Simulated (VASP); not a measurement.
Input of a VASP 6.6.1 run:

The input POSCAR:

```
W
1.0
    2.1465855422     -3.6380644142      0.0000000000
    2.1465855422      3.6380644142      0.0000000000
    0.0000000000      0.0000000000      4.2988817339
W
4
Direct
    0.1525000000      0.8475000000      0.0785000000
    0.6525000000      0.3475000000      0.4215000000
    0.8475000000      0.1525000000      0.9215000000
    0.3475000000      0.6525000000      0.5785000000
```

File INCAR.step1:

```
SYSTEM = W
ALGO     = Normal         ! electronic algorithm
EDIFF    = 1E-4           ! SCF threshold, eV
ENCUT    = 520            ! plane-wave cutoff, eV
GGA      = PE             ! functional
ISMEAR   = 0              ! smearing method
LASPH    = .True.         ! aspherical terms in the spheres
LCHARG   = .False.        ! write CHGCAR
LREAL    = .False.        ! projectors in reciprocal space
LWAVE    = .True.         ! write WAVECAR
NBANDS   = 36             ! bands
NELM     = 100            ! most SCF steps
PREC     = Accurate       ! precision mode
SIGMA    = 0.1            ! smearing width, eV
```

Contents of INCAR.step2:

```
SYSTEM = W
ALGO     = Normal         ! electronic algorithm
EDIFF    = 1E-6           ! SCF threshold, eV
ENCUT    = 520            ! plane-wave cutoff, eV
ISIF     = 2              ! what is computed and relaxed
ISMEAR   = 0              ! smearing method
ISTART   = 1            
LASPH    = .True.         ! aspherical terms in the spheres
LCHARG   = .True.         ! write CHGCAR
LELF     = .True.         ! ELF
LMIXTAU  = .True.       
LREAL    = .False.        ! projectors in reciprocal space
LVHAR    = .True.       
LWAVE    = .False.        ! write WAVECAR
METAGGA  = R2SCAN         ! meta-GGA
NBANDS   = 36             ! bands
NELM     = 100            ! most SCF steps
PREC     = Accurate       ! precision mode
SIGMA    = 0.1            ! smearing width, eV
```

The input KPOINTS:

```
k-points
0
Gamma
  6 6 4
  0 0 0
```

Potentials or basis: VASP PAW PBE potentials, release 64 (W_sv).

Run with:

```bash
$ cat potpaw_PBE.64/W_sv/POTCAR > POTCAR
$ cp INCAR.step1 INCAR
$ mpirun -np 1 vasp_std > vasp.out
$ cp INCAR.step2 INCAR
$ mpirun -np 1 vasp_std > vasp.out
```

Q: Predict the band gap on the k mesh.

A: None (metal or under the smearing width).

Q: What does it give for the pressure?

A: 40.0 GPa.

Q: Estimate the largest force.

A: 2.669 eV/Å.

Forces on the atoms (eV/Å):
```
W    0.000 -2.632 -0.442
W    0.000 -2.632  0.442
W    0.000  2.632  0.442
W    0.000  2.632 -0.442
```

Caveat: the k mesh is coarse (spacing up to 0.37 Å⁻¹), so the values aren't converged; the pressure on the cell as given is tens of GPa; the PAW data sets were made with another functional, which shifts forces and pressure a little. The run has no spin-orbit coupling, so splittings on W are missing.

Time and hardware: the r2SCAN single point behind this (4 atoms in its input) took 77 s on one MPI rank of Intel Xeon 6975P-C (Granite Rapids). The host was shared with other jobs, which can slow a run.
